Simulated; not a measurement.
A family in space group F-43m

The calculation used DFT, PBE, all-electron LAPW, scalar-relativistic.

All cells have space group F-43m and are held fixed (conventional cell and sites). Prototypes and MP cells are computed structures that needn't be known or stable phases of these compounds. Gaps are the smallest over the k mesh and a high-symmetry path; Bader charges come from PAW runs of the same cells. Open d or f shells run without spin or U come out metallic where the real compound may not be. Semilocal functionals give too small gaps and can close them; gaps under 0.4 eV may also close off the mesh. Rows with a moment start ferromagnetic; other orders may lie lower, and can open a gap.

No spin–orbit coupling, which matters for the heavy atoms here.

Semilocal functionals without a Hubbard term describe localised f shells poorly; where the shell is localised, the real material differs.

BaS: a = 7.03 Å, b = 7.03 Å, c = 7.03 Å; Ba 4a (0.000 0.000 0.000), S 4d (0.250 0.250 0.750); 9×9×9 mesh, smearing 0.08 eV, zincblende type, relaxed by us
EuS: a = 6.51 Å, b = 6.51 Å, c = 6.51 Å; Eu 4a (0.000 0.000 0.000), S 4d (0.250 0.250 0.750); 9×9×9 mesh, smearing 0.05 eV, zincblende type, relaxed by us
VS: a = 5.36 Å, b = 5.36 Å, c = 5.36 Å; V 4a (0.000 0.000 0.000), S 4d (0.250 0.250 0.750); 14×14×14 mesh, smearing 0.05 eV, zincblende type, relaxed by us
SnS: a = 6.52 Å, b = 6.52 Å, c = 6.52 Å; Sn 4a (0.000 0.000 0.000), S 4d (0.250 0.250 0.750); 10×10×10 mesh, smearing 0.08 eV, zincblende type, relaxed by us
MnS: a = 5.64 Å, b = 5.64 Å, c = 5.64 Å; Mn 4a (0.000 0.000 0.000), S 4d (0.250 0.250 0.750); 12×12×12 mesh, smearing 0.05 eV, zincblende type, relaxed by us
PtS: a = 5.41 Å, b = 5.41 Å, c = 5.41 Å; Pt 4a (0.000 0.000 0.000), S 4d (0.250 0.250 0.750); 12×12×12 mesh, smearing 0.03 eV, zincblende type, relaxed by us

| compound | P (GPa) | gap (eV) | cell moment (μB) | Bader charges (e) |
| --- | --- | --- | --- | --- |
| BaS | 0.0 | 2.75 | unpolarised run | Ba +1.42, S -1.42 |
| EuS | 0.1 | 0.33 | 7.0 | Eu +1.42, S -1.42 |
| VS | 0.0 | none | 2.2 | V +1.23, S -1.23 |
| SnS | 0.0 | 0.17 | unpolarised run | Sn +0.98, S -0.98 |
| MnS | 0.0 | none | 5.0 | Mn +1.15, S -1.15 |

**Question.** Predict the row of PtS (its pressure aside) (no spin polarisation).

**Answer.** Gap (eV): none, Bader charges (e): Pt +0.21, S -0.21.

Timing: 12 timed runs behind this (inputs of 2 atoms) took 7.8 to 98 s of wall time each (median 35 s), on one thread of AMD EPYC 9R45 (Zen 5) or Arm Neoverse V1 (where recorded). Launch command of the longest: `dft run input.yaml --threads 1 --pin off --max-ram 3072MiB --backend cpu --events-out ev --progress --plain --runs-dir out`. Some hosts were shared, and the program was a development build.
